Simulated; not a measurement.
Input

```yaml
crystal:
  lattice:
    - [-2.8267822971, 2.8259156126, 1.2074113082]
    - [2.8259156126, -2.8267822971, 1.2074113082]
    - [1.5044837895, 1.5044837895, -1.2089986424]
  atoms:
    - { symbol: Fe, position: [0.9999828185, 1.71815e-05, 1.0] }
    - { symbol: Fe, position: [0.7500171815, 0.2499828185, 0.5] }
hamiltonian:
  xc: rpbe
  pseudopotentials:
    kind: paw
    paw:
      Fe: "pseudopotentials/Fe.paw"
basis:
  ecutwfc: 420
  fft_grid_basis: typed
kpoints:
  mp_grid: { grid: [17, 17, 16], shift: [0, 0, 0] }
magnetization:
  spin_polarized: false
scf:
  occupations: { method: fermi_dirac, width: 0.1 }
  lower_state_search: "off"
output:
  stress: true
```

and its output:

```
Engine: dft, x86_64-unknown-linux-gnu
Pseudopotentials: kind: paw
Pseudopotential: Fe, paw, valence charge 16, recommended cutoff 420 eV (normal) 
Functional definition: RPBE
  parameter kappa = 0.804
  parameter beta = 0.06672455060314922
  exchange = rpbe_x(kappa = kappa, mu = beta*pi^2/3)
  correlation = pbe_c(beta = beta)
Crystal: 2 atoms, lattice volume = 20.531 Å³
Basis set: ecut = 420 eV, 375 PW (Γ)
Bands: 20, of which v1, the nominal top of the filled ones, is band 16 counted from 1 (15 counted from 0)
Symmetry: 4 space group operations
Space group: C2/c (ITA 15), of the structure as read, at distance tolerance 2.7e-5 Å
k-points: 1233 of 4624
Non-local potential: Fe, projectors of the file, l = 0: 3, l = 1: 2, l = 2: 3, l = 3: 1
PAW form: soft (Blöchl's): semilocal exchange-correlation on the pseudo side does not see the compensation charge
PAW frozen core: Fe, regenerated for the run's functional, and the local potential with it (the file was generated under x = pbe(κ = 0.804, μ = 0.2195149727645171), c = pbe(β = 0.06672455060314922))
PAW one-centre angular grid: Fe, 590 points (default); XC on 64 Gauss nodes
Initial density: superposition of atomic densities (neutral atoms: chi_scale 0, normalization atom), corrected by the library's trained network
Initial wavefunctions: pseudopotential atomic-orbital guess
Functional: x = rpbe, c = pbe(β = 0.06672455060314922)
SCF iter   1: F=—  HF=-8969.825338 eV  |F-HF|=—  |Δ(HF+E_count)|=         —  Δρ=8.05e-3  dr2=3.90e-3  ethr=1.77e-3  ⟨swp⟩=4.1  Hψ=92445  notcnv=0
SCF iter   2: F=—  HF=-8969.825212 eV  |F-HF|=—  |Δ(HF+E_count)|=   1.27e-4  Δρ=3.90e-3  dr2=7.84e-4  ethr=1.22e-5  ⟨swp⟩=2.5  Hψ=54476  notcnv=0
SCF iter   3: F=—  HF=-8969.825311 eV  |F-HF|=—  |Δ(HF+E_count)|=   9.91e-5  Δρ=5.33e-4  dr2=1.39e-5  ethr=2.45e-6  ⟨swp⟩=2.2  Hψ=34798  notcnv=0
SCF iter   4: F=—  HF=-8969.825319 eV  |F-HF|=—  |Δ(HF+E_count)|=   8.05e-6  Δρ=1.03e-4  dr2=5.35e-7  ethr=4.34e-8  ⟨swp⟩=2.0  Hψ=36171  notcnv=0
SCF iter   5: F=—  HF=-8969.825319 eV  |F-HF|=—  |Δ(HF+E_count)|=   4.55e-8  Δρ=3.81e-5  dr2=1.49e-7  ethr=1.67e-9  ⟨swp⟩=2.1  Hψ=44602  notcnv=0
SCF iter   6: F=-8969.825319 eV  HF=-8969.825319 eV  |F-HF|=3.79e-9  |Δ(HF+E_count)|=   1.70e-8  Δρ=7.89e-6  dr2=4.16e-9  ethr=3.13e-10  ⟨swp⟩=4.7  Hψ=95126  notcnv=0
SCF 1 converged in 6 iterations: F = -8969.825319 eV  dr2 = 4.16e-9
SCF converged after 6 iterations
Free energy (F): -8969.825319 eV
Harris-Foulkes:  -8969.825319 eV  (|F-HF|=3.79e-9)
Internal energy: -8969.700491 eV  (E = F + TS)
E sigma→0 (E₀):  -8969.762905 eV
Entropy (-TS):   -0.124828 eV (-62.414 meV/atom)
Fermi energy:    21.044732 eV
--- Per-component energies (eV) ---
  E_band       = -353.466164
  E_kinetic    = 710.562468
  E_local      = -3883.351684  (includes V_loc(G=0)·N_el)
  E_nonlocal   = 426.591212
  E_hartree    = 1645.395117
  E_xc         = -238.997321
  E_vxc        = -307.642319  (∫ρ·V_xc dr)
  E_paw        = -2737.522074  (= ΣΔE_a)
  E_vpaw       = -590.418181  (= ΣTr[D̂ρ^β])
  E_aug_tail   = 0.001943  (compensation charges beyond the density's cutoff)
  E_ewald      = -4892.283914
  E_core_change = -0.096238  (= ΣΔE_core)
  E_smearing   = -0.124828  (= −TS)
  E_closure    = 0.000000  (closes the sum)
  Σ components = -8969.825319   (vs F -8969.825319, Δ=0.00e0)
--- Stress (GPa, compression-positive) ---
       11.434854      -0.309555       0.138416
       -0.309555      11.434854       0.138416
        0.138416       0.138416      11.038964
  P = ⅓ Tr σ = 11.3029 GPa (113.029 kbar)
```

Command:

```sh
dft run input.yaml --threads 2 --pin off --max-ram 5120MiB --backend cpu --events-out ev --progress --plain --runs-dir out
```

On 2 threads of Intel(R) Xeon(R) Platinum 8259CL CPU @ 2.50GHz (Skylake/Cascade Lake) (shared host) this took about 16 s of wall time and 30 s of CPU time.
